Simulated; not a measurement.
Theory: DFT PBE, scalar-relativistic, plane waves, PAW. Each cell gets a short relaxation within its symmetry: 420 eV, a coarse mesh through Γ, smearing of 0.15 eV, at most 16 steps to 0.08 eV/Å and 0.8 GPa. No spin polarisation. Energies are free energies per atom, good to some tens of meV/atom, end volumes are rough, and groups of ends are read at 0.1 Å.

Two unrelaxed guesses for WBr6:

A.

Space group R-3m:H (No. 166). a = 7.484 Å, b = 7.484 Å, c = 16.971 Å, α = 90.00°, β = 90.00°, γ = 120.00°
```csv
atom,site,symmetry,x,y,z
W,3a,-3m,0.0000,0.0000,0.0000
Br,18f,.2,0.9943,0.3333,0.3333
```

B.

Space group I4/mmm (No. 139). a = 8.446 Å, b = 8.446 Å, c = 8.343 Å, α = 90.00°, β = 90.00°, γ = 90.00°
| atom | site | symmetry | x | y | z |
| --- | --- | --- | --- | --- | --- |
| W | 2a | 4/mmm | 0.0000 | 0.0000 | 0.0000 |
| Br | 4e | 4mm | 0.0000 | 0.0000 | 0.7129 |
| Br | 8i | m2m. | 0.0000 | 0.7099 | 0.0000 |

**Question.** Does the order of the two change on relaxation?

**Answer.** As given, B is lower by 1.78 eV/atom. Relaxed, B is lower by 1.01 eV/atom, so the order holds. A goes from R-3m at 39.2 Å³/atom to R-3m at 51.3 Å³/atom and gains 0.80 eV/atom. B goes from I4/mmm at 42.5 Å³/atom to Im-3m at 49.5 Å³/atom and gains 0.03 eV/atom. The closest pair in A goes from W–Br and Br–Br at 2.45 Å to W–Br and Br–Br at 2.72 Å. The closest pair in B goes from W–Br at 2.40 Å to W–Br at 2.47 Å. At the end: counting Br atoms around W (those within 1.25 times the shortest such distance or 1.15 times the sum of covalent radii), A and B both have W 6.

Weakly bound directions are ill-defined at this level, which has no dispersion term (R-3m, Im-3m), and this can change margins and order among such cells. These runs have no spin–orbit coupling, which can matter for W.

Timing: of two of the runs behind this (PBE cell relaxation; inputs of 7 atoms), the shorter took 14 s of wall time and the longer 33 s, on one thread of Intel Xeon at 2.7 GHz. Launch command: `dft run input.yaml --threads 1 --pin off --max-ram 2560MiB --backend cpu --events-out ev --progress --plain --runs-dir out`. The hosts were shared, and the program was a development build.
